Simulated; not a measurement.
All numbers below come from DFT PBE, scalar-relativistic, plane waves, PAW. Plane waves to 420 eV, a 12×12×4 mesh through Γ for the 7-atom cell and 0.10 eV Gaussian smearing; no spin polarisation.

Energies over the elements count from the elements' standard structures at the same level (N₂, O₂ as molecules), with no fitted energy shifts.

Q: Give a relaxed trial structure of a trigonal metal with formula Hf₄N₂O, with a formation energy near −1.62 eV/atom and about 13 Å³ per atom, in a cell of 7 atoms.

A: Hf₄N₂O, space group P-3m1 (No. 164). Hf on its first site has 3 N at 2.25 Å, 3 O at 2.36 Å and 9 Hf at 3.18–3.21 Å; around Hf on its second site lie 3 N at 2.27 Å and 12 Hf at 3.16–3.21 Å; N is surrounded by 6 Hf at 2.25–2.27 Å; O is surrounded by 6 Hf at 2.36 Å.

```cif
data_structure
_symmetry_space_group_name_H-M 'P-3m1'
_symmetry_Int_Tables_number 164
_cell_length_a 3.1788
_cell_length_b 3.1788
_cell_length_c 10.7958
_cell_angle_alpha 90.000
_cell_angle_beta 90.000
_cell_angle_gamma 120.000
_cell_volume 94.47
loop_
_atom_site_label
_atom_site_type_symbol
_atom_site_symmetry_multiplicity
_atom_site_Wyckoff_symbol
_atom_site_fract_x
_atom_site_fract_y
_atom_site_fract_z
_atom_site_occupancy
Hf1 Hf 2 d 0.66667 0.33333 0.86290 1
Hf2 Hf 2 d 0.66667 0.33333 0.38098 1
N1 N 2 c 0.00000 0.00000 0.74258 1
O1 O 1 a 0.00000 0.00000 0.00000 1
```

| Property | Result |
| --- | --- |
| Volume per atom | 13.50 Å³ |
| Density | 13.32 g/cm³ |
| Formation energy | −1.62 eV/atom |
| Gap on the 12×12×4 mesh of the 7-atom cell | 0 eV (a metal) |

The structure comes from a proposed guess, relaxed at this level; another structure or a mixture of phases may lie lower. The answer needn't be unique; the calculation gave this one.

These runs have no spin–orbit coupling, which can matter for Hf. A later test with randomly moved atoms came back to the same energy, though modes that don't fit the test's cell weren't probed.

Of two of the runs behind this (PBE cell relaxation; inputs of 7 atoms), the shorter took 53 s of wall time and the longer 3.1 min, on one thread of Arm Neoverse V1. Launch command: `dft run input.yaml --threads 1 --pin off --max-ram 2560MiB --backend cpu --events-out ev --progress --plain --runs-dir out`. The hosts were shared with other jobs. The program was a development build.
